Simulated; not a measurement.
An input:

```yaml
crystal:
  lattice:
    - [2.4660953143, 0.0, 0.0]
    - [0.0, 2.4660953143, 0.0]
    - [0.0, 0.0, 3.7962042691]
  atoms:
    - { symbol: Fe, position: [1.0, 1.0, 0.0], spin: 1.698 }
    - { symbol: Fe, position: [0.5, 0.5, 0.5], spin: -1.698 }
hamiltonian:
  xc: revpbe
  pseudopotentials:
    kind: paw
    paw:
      Fe: "pseudopotentials/Fe.paw"
basis:
  ecutwfc: 420
  fft_grid_basis: typed
kpoints:
  mp_grid: { grid: [14, 14, 10], shift: [0, 0, 0] }
magnetization:
  spin_polarized: true
scf:
  occupations: { method: fermi_dirac, width: 0.05 }
  lower_state_search: "off"
output:
  stress: true
  write_density: true
  write_potential: true
  elf: true
  volumetric_format: npy
```

Output

```
Engine: dft, x86_64-unknown-linux-gnu
Pseudopotentials: kind: paw
Pseudopotential: Fe, paw, valence charge 16, recommended cutoff 420 eV (normal) 
Functional definition: revPBE
  parameter kappa = 1.245
  parameter beta = 0.06672455060314922
  exchange = pbe_x(kappa = kappa, mu = beta*pi^2/3)
  correlation = pbe_c(beta = beta)
Crystal: 2 atoms, lattice volume = 23.087 Å³
Basis set: ecut = 420 eV, 453 PW (Γ)
Bands: 22, of which v1, the nominal top of the filled ones, is band 16 counted from 1 (15 counted from 0)
Symmetry: 16 space group operations
Space group: P4/mmm (ITA 123), of the structure as read, at distance tolerance 2.8e-5 Å
Magnetic group: BNS 123.350 (UNI 1010), of the structure as read, at distance tolerance 2.8e-5 Å
k-points: 216 of 1960
Non-local potential: Fe, projectors of the file, l = 0: 3, l = 1: 2, l = 2: 3, l = 3: 1
PAW form: soft (Blöchl's): semilocal exchange-correlation on the pseudo side does not see the compensation charge
PAW frozen core: Fe, regenerated for the run's functional, and the local potential with it (the file was generated under x = pbe(κ = 0.804, μ = 0.2195149727645171), c = pbe(β = 0.06672455060314922))
PAW one-centre angular grid: Fe, 590 points (default); XC on 64 Gauss nodes
Initial density: superposition of atomic densities (chi_scale 0.1, normalization cell)
Starting moments: Σ|m| = 3.396 μB on 2 of 2 sites
Starting magnetic order: antiferromagnet; a translation exchanges its spin sublattices: spin-degenerate at every k-point
Initial wavefunctions: pseudopotential atomic-orbital guess
Functional: x = revpbe(κ = 1.245, μ = 0.2195149727645171), c = pbe(β = 0.06672455060314922)
the translation (0.5, 0.5, 0.5) carries every atom to within crystal.symmetry.tolerance of an atom of its element with the starting moment reversed, but both spin channels are solved: the dense FFT box has an odd point count along it
SCF iter   1: F=—  HF=-8967.597092 eV  |F-HF|=—  |Δ(HF+E_count)|=         —  Δρ=4.77e-2 (↑4.77e-2 ↓4.77e-2)  dr2=1.12e0  dr2_m=6.85e-2  M=0.000 μB ∫|m|=3.209 μB  β_m=1.00  ethr=3.10e-3  ⟨swp⟩=4.5  Hψ=35505  notcnv=0
SCF iter   2: F=—  HF=-8967.517270 eV  |F-HF|=—  |Δ(HF+E_count)|=   7.98e-2  Δρ=2.12e-2 (↑2.12e-2 ↓2.12e-2)  dr2=1.94e-1  dr2_m=2.71e-2  M=-0.000 μB ∫|m|=3.385 μB  β_m=1.00  ethr=3.10e-3  ⟨swp⟩=2.0  Hψ=15092  notcnv=0  defer=42
SCF iter   3: F=—  HF=-8967.473184 eV  |F-HF|=—  |Δ(HF+E_count)|=   4.41e-2  Δρ=7.99e-3 (↑7.99e-3 ↓7.98e-3)  dr2=1.28e-2  dr2_m=8.31e-3  M=-0.000 μB ∫|m|=3.481 μB  β_m=1.00  ethr=6.05e-4  ⟨swp⟩=2.5  Hψ=14582  notcnv=0  defer=42
SCF iter   4: F=—  HF=-8967.484710 eV  |F-HF|=—  |Δ(HF+E_count)|=   1.15e-2  Δρ=3.83e-3 (↑3.66e-3 ↓3.83e-3)  dr2=9.45e-4  dr2_m=2.48e-3  M=0.001 μB ∫|m|=3.538 μB  β_m=1.00  ethr=4.01e-5  ⟨swp⟩=2.7  Hψ=19667  notcnv=0  defer=42
SCF iter   5: F=—  HF=-8967.510625 eV  |F-HF|=—  |Δ(HF+E_count)|=   2.59e-2  Δρ=3.62e-3 (↑3.62e-3 ↓2.68e-3)  dr2=1.80e-3  dr2_m=1.48e-3  M=-0.004 μB ∫|m|=3.578 μB  β_m=1.00  ethr=2.95e-6  ⟨swp⟩=2.0  Hψ=16981  notcnv=0  defer=42
SCF iter   6: F=—  HF=-8967.527056 eV  |F-HF|=—  |Δ(HF+E_count)|=   1.64e-2  Δρ=2.74e-3 (↑2.64e-3 ↓2.74e-3)  dr2=1.25e-3  dr2_m=9.74e-4  M=-0.000 μB ∫|m|=3.610 μB  β_m=0.30  ethr=2.95e-6  ⟨swp⟩=2.0  Hψ=12577  notcnv=0  defer=41
Mixer restart at iter 6: flushing history
spin-set hold released at iteration 6 (site moments contracting): the magnetisation degrees of freedom join the quasi-Newton model from the next iteration; the mixer history was flushed
SCF iter   7: F=—  HF=-8967.539719 eV  |F-HF|=—  |Δ(HF+E_count)|=   1.27e-2  Δρ=4.09e-3 (↑4.09e-3 ↓1.94e-3)  dr2=1.94e-3  dr2_m=1.68e-3  M=-0.008 μB ∫|m|=3.631 μB  β_m=0.65  ethr=2.95e-6  ⟨swp⟩=2.2  Hψ=16819  notcnv=0  defer=40
SCF iter   8: F=—  HF=-8967.603772 eV  |F-HF|=—  |Δ(HF+E_count)|=   6.41e-2  Δρ=3.63e-2 (↑3.17e-2 ↓3.63e-2)  dr2=1.14e0  dr2_m=1.83e-2  M=0.169 μB ∫|m|=3.673 μB  β_m=0.22  ethr=2.95e-6  ⟨swp⟩=2.6  Hψ=20102  notcnv=0  defer=40  recentre
SCF iter   9: F=—  HF=-8967.553721 eV  |F-HF|=—  |Δ(HF+E_count)|=   5.01e-2  Δρ=5.40e-3 (↑5.40e-3 ↓2.22e-3)  dr2=3.63e-3  dr2_m=2.80e-3  M=-0.011 μB ∫|m|=3.684 μB  β_m=0.39  ethr=2.95e-6  ⟨swp⟩=2.1  Hψ=22156  notcnv=0  defer=24
SCF iter  10: F=—  HF=-8967.555540 eV  |F-HF|=—  |Δ(HF+E_count)|=   1.82e-3  Δρ=2.82e-3 (↑2.82e-3 ↓2.63e-3)  dr2=1.65e-3  dr2_m=9.68e-4  M=-0.002 μB ∫|m|=3.756 μB  β_m=0.40  ethr=2.95e-6  ⟨swp⟩=2.0  Hψ=19237  notcnv=0  defer=24
SCF iter  11: F=—  HF=-8967.556471 eV  |F-HF|=—  |Δ(HF+E_count)|=   9.32e-4  Δρ=6.03e-4 (↑6.03e-4 ↓4.58e-4)  dr2=5.98e-5  dr2_m=4.42e-5  M=-0.002 μB ∫|m|=3.779 μB  β_m=0.50  ethr=2.95e-6  ⟨swp⟩=2.0  Hψ=17670  notcnv=0  defer=24
SCF iter  12: F=—  HF=-8967.556502 eV  |F-HF|=—  |Δ(HF+E_count)|=   3.10e-5  Δρ=3.17e-4 (↑2.87e-4 ↓3.17e-4)  dr2=2.67e-6  dr2_m=1.83e-5  M=-0.001 μB ∫|m|=3.783 μB  β_m=0.75  ethr=1.87e-7  ⟨swp⟩=2.2  Hψ=11636  notcnv=0  defer=24
SCF iter  13: F=—  HF=-8967.556540 eV  |F-HF|=—  |Δ(HF+E_count)|=   3.76e-5  Δρ=6.83e-5 (↑6.83e-5 ↓5.98e-5)  dr2=1.45e-6  dr2_m=5.09e-7  M=-0.001 μB ∫|m|=3.789 μB  β_m=0.88  ethr=8.34e-9  ⟨swp⟩=2.0  Hψ=16586  notcnv=0  defer=24
SCF iter  14: F=—  HF=-8967.556540 eV  |F-HF|=—  |Δ(HF+E_count)|=   4.86e-7  Δρ=2.55e-5 (↑2.11e-5 ↓2.55e-5)  dr2=3.15e-7  dr2_m=5.77e-8  M=-0.001 μB ∫|m|=3.789 μB  β_m=0.89  ethr=4.54e-9  ⟨swp⟩=2.0  Hψ=14936  notcnv=0  defer=24
SCF iter  15: F=—  HF=-8967.556540 eV  |F-HF|=—  |Δ(HF+E_count)|=   8.77e-9  Δρ=2.38e-5 (↑2.38e-5 ↓2.01e-5)  dr2=2.82e-7  dr2_m=3.11e-8  M=-0.000 μB ∫|m|=3.789 μB  β_m=0.91  ethr=3.13e-10  ⟨swp⟩=7.6  Hψ=53845  notcnv=0
SCF iter  16: F=—  HF=-8967.556541 eV  |F-HF|=—  |Δ(HF+E_count)|=   2.84e-7  Δρ=8.00e-5 (↑7.81e-5 ↓8.00e-5)  dr2=6.13e-6  dr2_m=5.50e-8  M=-0.001 μB ∫|m|=3.789 μB  β_m=0.53  ethr=8.81e-10  ⟨swp⟩=2.2  Hψ=14417  notcnv=0  recentre
SCF iter  17: F=—  HF=-8967.556540 eV  |F-HF|=—  |Δ(HF+E_count)|=   2.93e-7  Δρ=1.42e-5 (↑1.42e-5 ↓1.36e-5)  dr2=1.10e-7  dr2_m=1.94e-8  M=-0.000 μB ∫|m|=3.789 μB  β_m=0.76  ethr=8.81e-10  ⟨swp⟩=2.2  Hψ=13302  notcnv=0
SCF iter  18: F=-8967.556540 eV  HF=-8967.556540 eV  |F-HF|=3.09e-9  |Δ(HF+E_count)|=   6.24e-9  Δρ=4.70e-6 (↑3.99e-6 ↓4.70e-6)  dr2=4.13e-9  dr2_m=2.34e-9  M=-0.000 μB ∫|m|=3.789 μB  ethr=3.13e-10  ⟨swp⟩=6.2  Hψ=46425  notcnv=0
SCF 1 converged in 18 iterations: F = -8967.556540 eV  dr2 = 4.13e-9
SCF converged after 18 iterations
Magnetization: -0.0002 μB (15.9999 up, 16.0001 down)
Absolute magnetization: 3.7886 μB (∫|ρ↑−ρ↓|, with the PAW one-centre terms)
Spin contamination: 1.4729 ħ² per cell (⟨S²⟩ above its minimum at these occupations)
Per-site moments (μB) at R_I (Å): [(1.8248596293933694, 1.01726431714875), (-1.8250178325041848, 1.01726431714875)]
Free energy (F): -8967.556540 eV
Harris-Foulkes:  -8967.556540 eV  (|F-HF|=3.09e-9)
Internal energy: -8967.534280 eV  (E = F + TS)
E sigma→0 (E₀):  -8967.545410 eV
Entropy (-TS):   -0.022260 eV (-11.130 meV/atom)
Fermi energy:    18.558931 eV
--- Per-component energies (eV) ---
  E_band       = -436.354624
  E_kinetic    = 699.886325
  E_local      = -4161.751357  (includes V_loc(G=0)·N_el)
  E_nonlocal   = 432.711202
  E_hartree    = 1745.104130
  E_xc         = -235.978483
  E_vxc        = -303.569042  (∫ρ·V_xc dr)
  E_paw        = -2737.202109  (= ΣΔE_a)
  E_vpaw       = -593.841153  (= ΣTr[D̂ρ^β])
  E_aug_tail   = 0.001700  (compensation charges beyond the density's cutoff)
  E_ewald      = -4710.237056
  E_core_change = -0.068632  (= ΣΔE_core)
  E_smearing   = -0.022260  (= −TS)
  E_closure    = 0.000000  (closes the sum)
  Σ components = -8967.556540   (vs F -8967.556540, Δ=0.00e0)
--- Stress (GPa, compression-positive) ---
       -6.987724      -0.000000       0.000000
       -0.000000      -6.987724      -0.000000
        0.000000      -0.000000      -5.371787
  P = ⅓ Tr σ = -6.4491 GPa (-64.491 kbar)
--- Band table (eV; the first three rows and the last of 432) ---
  k-point 0 ↑: bands = ["-69.8069", "-67.7302", "-35.8377", "-35.6268", "-35.6268", "-33.7277", "-33.5953", "-33.5953", "9.8863", "13.8280", "14.5978", "16.6145", "16.7504", "16.7504", "17.5647", "17.9282", "19.7233", "19.7233", "19.7941", "20.2150", "27.3445", "34.3344"]
  k-point 1 ↑: bands = ["-69.8068", "-67.7303", "-35.8366", "-35.6267", "-35.6267", "-33.7294", "-33.5954", "-33.5954", "10.0025", "13.8302", "14.6299", "16.5727", "16.7787", "16.7787", "17.5677", "17.8396", "19.3956", "19.6670", "19.6670", "20.2111", "27.9700", "34.5195"]
  k-point 2 ↑: bands = ["-69.8066", "-67.7304", "-35.8336", "-35.6263", "-35.6263", "-33.7340", "-33.5958", "-33.5958", "10.3446", "13.8034", "14.7210", "16.4564", "16.8576", "16.8576", "17.5164", "17.5753", "18.6192", "19.5160", "19.5160", "20.2009", "29.5181", "35.0587"]
  k-point 215 ↓: bands = ["-69.7424", "-67.6629", "-35.8644", "-35.8644", "-35.7696", "-33.8558", "-33.8558", "-33.6845", "14.0161", "15.3268", "15.3268", "15.6796", "16.8370", "16.8370", "17.1537", "18.9193", "18.9567", "20.2450", "26.7608", "26.7608", "26.8772", "26.8772"]
```

Time and hardware: the revPBE equation of state behind this (2 atoms in its input) took 18 s of wall time on 2 threads of Intel Xeon Platinum 8259CL (Skylake/Cascade Lake). The host was shared, so the time is rough. The program was a development build.
